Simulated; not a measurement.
This guess for TiAl5N6 is about to be relaxed.

Space group P4/mmm (No. 123). a = 3.312 Å, b = 3.312 Å, c = 14.050 Å, α = 90.00°, β = 90.00°, γ = 90.00°
```
atom  site  symmetry       x       y       z
  Ti    1a     4/mmm  0.0000  0.0000  0.0000
  Al    2h       4mm  0.5000  0.5000  0.1667
  Al    2g       4mm  0.0000  0.0000  0.3333
  Al    1d     4/mmm  0.5000  0.5000  0.5000
   N    2g       4mm  0.0000  0.0000  0.1667
   N    2h       4mm  0.5000  0.5000  0.3333
   N    1b     4/mmm  0.0000  0.0000  0.5000
   N    1c     4/mmm  0.5000  0.5000  0.0000
```

Theory: DFT PBE, scalar-relativistic, plane waves, PAW. Cutoff 420 eV, Gaussian smearing, Γ-centred meshes. Cell and atoms relax first on a coarse mesh and then on a finer one. In between, the cell is made exact in the group found at 0.06 Å. In metals the finer mesh still leaves noise of several meV/atom or more. The steps can't lower the symmetry of their start. Collinear spin, starting moments Ti 1.0 μB; they died out on the coarse mesh, so the last step has no spin.

A guess keeps its type if space group and coordination stay and the shape of the cell changes little (axis ratios within about 15 %, angles within 6°); the volume may change.

Q: Will the relaxed cell still be of the starting type?

A: It keeps its type. The symmetry stays P4/mmm (No. 123). The volume per atom shrinks by 32.3 %, from 12.8 to 8.7 Å³. The shortest distance goes from 2.34 Å (Al–N and Ti–N) to 2.02 Å (Al–N). The ratio c/a of the conventional cell changes by a factor of 1.01. Counting neighbours within 15 % of an atom's shortest distance, the start has Al 6, N 6, Ti 6 and the end Al 6, N 6, Ti 6.

The zero of energy is the elements' standard structures at the same level (N₂ as a molecule); no fitted shifts are applied.

Q: At what energy does it end?

A: −1.22 eV/atom. It lies below the elements, which doesn't yet make it stable against other compounds or structures.

The last run used a 14×14×4 mesh (in the run's order of axes) for its 12-atom cell and Gaussian smearing of 0.10 eV. Symmetry constrained the relaxation, so the result can be a saddle point.

Wall time of the runs with 12 atoms in the input, where recorded: PBE single point, 34 s; PBE cell relaxation (2 runs), 3.1 to 3.4 min each. They ran on one thread of Arm Neoverse V2. Launch command: `dft run input.yaml --threads 1 --pin off --max-ram 2560MiB --backend cpu --events-out ev --progress --plain --runs-dir out`. The times give a sense of scale, and aren't a controlled comparison. The hosts were shared with other jobs. The program was a development build.
